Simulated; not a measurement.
P started on an O site in monoclinic HfO2, 96 atoms, charge −1 (first site at 0.464, 0.419, 0.580 in fractions of the cell)

All numbers come from an electronic-structure code (PAW, plane waves, no spin–orbit coupling) at the single k point (¼, ¼, ¼) without its symmetry partners. The atoms were relaxed with PBEsol in a fixed cell; other functionals are single points on those atoms unless said otherwise. The valence top and gap of the host come from its small cell on a dense mesh, with the band extrema sought between the mesh points, lined up by the mean potential, PBEsol gap 3.97 eV, HSE06 gap 5.67 eV. The charge correction uses an assumed dielectric constant of 18.

Relaxed structure:

```
CELL_PARAMETERS angstrom
10.19203 0.00000 -0.02812
0.00000 10.35305 0.00000
-1.73065 0.00000 10.39827
ATOMIC_POSITIONS crystal
Hf 0.13843 0.02076 0.10327
Hf 0.13628 0.01578 0.60259
Hf 0.14068 0.52018 0.10246
Hf 0.14734 0.51843 0.60265
Hf 0.63723 0.02073 0.10355
Hf 0.63817 0.02314 0.60447
Hf 0.63790 0.52200 0.10277
Hf 0.65689 0.52661 0.60546
Hf 0.36153 0.27374 0.14379
Hf 0.34740 0.25355 0.65177
Hf 0.36047 0.76877 0.14478
Hf 0.36687 0.76946 0.64309
Hf 0.85998 0.27132 0.14471
Hf 0.86477 0.27128 0.64669
Hf 0.86088 0.77028 0.14439
Hf 0.86394 0.77279 0.64607
Hf 0.36232 0.48208 0.39673
Hf 0.36577 0.47483 0.88674
Hf 0.36120 0.97867 0.39435
Hf 0.36186 0.97384 0.89661
Hf 0.86500 0.47907 0.39447
Hf 0.86237 0.47692 0.89684
Hf 0.85831 0.97946 0.39425
Hf 0.86050 0.98001 0.89568
Hf 0.13726 0.22690 0.35165
Hf 0.13845 0.22807 0.85772
Hf 0.13605 0.73079 0.35092
Hf 0.13803 0.72636 0.85263
Hf 0.63784 0.23084 0.35393
Hf 0.63333 0.22866 0.85424
Hf 0.63892 0.72896 0.35371
Hf 0.64053 0.73075 0.85170
O 0.03414 0.16824 0.16731
O 0.03597 0.16639 0.67016
O 0.03574 0.66935 0.16703
O 0.03610 0.66775 0.66753
O 0.53617 0.17122 0.16827
O 0.53188 0.17054 0.67012
O 0.53713 0.67175 0.16829
O 0.55829 0.69786 0.65951
O 0.46286 0.42427 0.08145
O 0.46266 0.91971 0.08239
O 0.45949 0.92700 0.58174
O 0.96376 0.41891 0.08055
O 0.96578 0.41996 0.57961
O 0.96346 0.91890 0.08013
O 0.96207 0.91927 0.57766
O 0.46326 0.33109 0.33287
O 0.44949 0.30142 0.85527
O 0.46273 0.82807 0.33181
O 0.46255 0.82404 0.83196
O 0.96224 0.32857 0.32819
O 0.96338 0.32671 0.83336
O 0.96102 0.83059 0.32949
O 0.96550 0.83225 0.82920
O 0.03276 0.08012 0.41834
O 0.03528 0.07855 0.92031
O 0.03828 0.57776 0.41637
O 0.03617 0.57875 0.91920
O 0.53593 0.08127 0.41863
O 0.54038 0.06890 0.91657
O 0.54163 0.57620 0.41806
O 0.53922 0.57924 0.91604
O 0.22271 0.37844 0.23888
O 0.21023 0.37174 0.74288
O 0.22338 0.87879 0.23842
O 0.22556 0.87534 0.73767
O 0.72278 0.37941 0.23927
O 0.72847 0.37959 0.74107
O 0.72204 0.87910 0.23921
O 0.72789 0.88420 0.74190
O 0.27686 0.12800 0.01095
O 0.27201 0.12471 0.50710
O 0.27760 0.62786 0.00770
O 0.26910 0.64091 0.50033
O 0.77439 0.12973 0.00896
O 0.77539 0.13129 0.50938
O 0.77781 0.62857 0.00827
O 0.78478 0.63592 0.50418
O 0.27623 0.12061 0.25879
O 0.27029 0.11161 0.76294
O 0.27688 0.62071 0.25772
O 0.27218 0.62357 0.75969
O 0.77494 0.12110 0.25907
O 0.77433 0.12265 0.75905
O 0.77644 0.62044 0.25748
O 0.78348 0.62139 0.76030
O 0.21849 0.36504 0.48580
O 0.22339 0.37089 0.99098
O 0.22231 0.87375 0.48742
O 0.22334 0.86927 0.98951
O 0.72507 0.37341 0.49060
O 0.72164 0.37053 0.98952
O 0.72083 0.87371 0.49001
O 0.72412 0.86985 0.99037
P 0.44103 0.46372 0.64121
```

Chemical potentials μ are those of reference phases of the elements at zero temperature by the same functional (the usual solids, diamond for C, grey Sn, and the molecules H2, N2, O2, F2, Cl2, Br2 and S8).

```
functional  E(defect) − E(host) − Σ nμ + q·E_VBM (eV)  monopole (eV)  alignment (eV)  formation energy at E_F = VBM (eV)  moment (μB)              wall time, shared host
    PBEsol                                      10.38           0.11           -0.06                               10.43  0 (no spin)  9.9 s on NVIDIA GB200 (relaxation)
```

Q: Estimate the formation energy and moment that HSE06 gives on these atoms.

A: 11.93 eV at E_F = VBM (11.87 eV before the monopole term 0.11 eV and the alignment -0.05 eV), moment 0 (no spin).

HSE06 one-electron levels near the gap (the ten most localised at most), from the host's valence top, not corrected for the charge's images:

| level (eV) | spin | filling | atoms sharing it | element of the atom with most weight |
| --- | --- | --- | --- | --- |
| -0.28 | both | 2.00 | 30.5 | spread |
| -0.18 | both | 2.00 | 17.8 | O |
| -0.07 | both | 2.00 | 19.3 | O |
| 1.44 | both | 2.00 | 4.6 | P |
| 2.01 | both | 2.00 | 4.0 | P |
| 2.52 | both | 2.00 | 3.8 | P |
| 5.90 | both | 0.00 | 51.6 | spread |
| 5.95 | both | 0.00 | 58.1 | spread |

All elements are taken at their own reference at once; growth conditions shift these energies, within the limits that competing phases set.

One k point and a cell of this size can leave errors of several tenths of an eV in such numbers.
